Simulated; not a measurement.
Suppose Ti2C takes space group F-43m (No. 216), with Ti on 4d and 4a; C on 4c.

The calculation used an electronic-structure code, DFT PBE, scalar-relativistic, plane waves, PAW. Cutoff 420 eV, Γ-centred mesh, Gaussian smearing, no spin polarisation.

The zero of energy is the elements' standard structures at the same level; no fitted shifts are applied.

Task: Which cell and coordinates does it relax to?

Result:

Space group F-43m (No. 216). a = 5.449 Å, b = 5.449 Å, c = 5.449 Å, α = 90.00°, β = 90.00°, γ = 90.00°
```csv
atom,site,symmetry,x,y,z
Ti,4d,-43m,0.2500,0.2500,0.7500
Ti,4a,-43m,0.0000,0.0000,0.0000
C,4c,-43m,0.2500,0.2500,0.2500
```

Ti on its first site is surrounded by 4 Ti at 2.36 Å and 6 C at 2.72 Å; around Ti on its second site lie 4 C at 2.36 Å and 4 Ti at 2.36 Å; C is surrounded by 4 Ti at 2.36 Å and 6 Ti at 2.72 Å.

Task: And its energy and gap?

Result: The formation energy is +1.46 eV/atom and the gap on the 14×14×14 mesh of the 3-atom cell is 0 eV (a metal). The separate elements lie lower, so it is unstable against them.

The last run used Gaussian smearing of 0.10 eV. The cell is a metal run without spin; a magnetic state may lie lower. The reference form of C is held partly by dispersion forces, which this level lacks. A structure relaxed within its symmetry needn't be a true minimum. Another cell of Ti2C relaxed alike, in Pmmn, lies 2.08 eV/atom lower, so this cell isn't the stable form at this level.

Wall-clock times, where recorded: PBE single point (3 atoms), 2.1 s; PBE cell relaxation (3 runs, 3 to 6 atoms), 7.5 s to 2.2 min each. They ran on one thread of Arm Neoverse V1. Launch command: `dft run input.yaml --threads 1 --pin off --max-ram 2048MiB --backend cpu --events-out ev --progress --plain --runs-dir out`. This isn't a like-for-like benchmark. The hosts were shared, and the program was a development build.
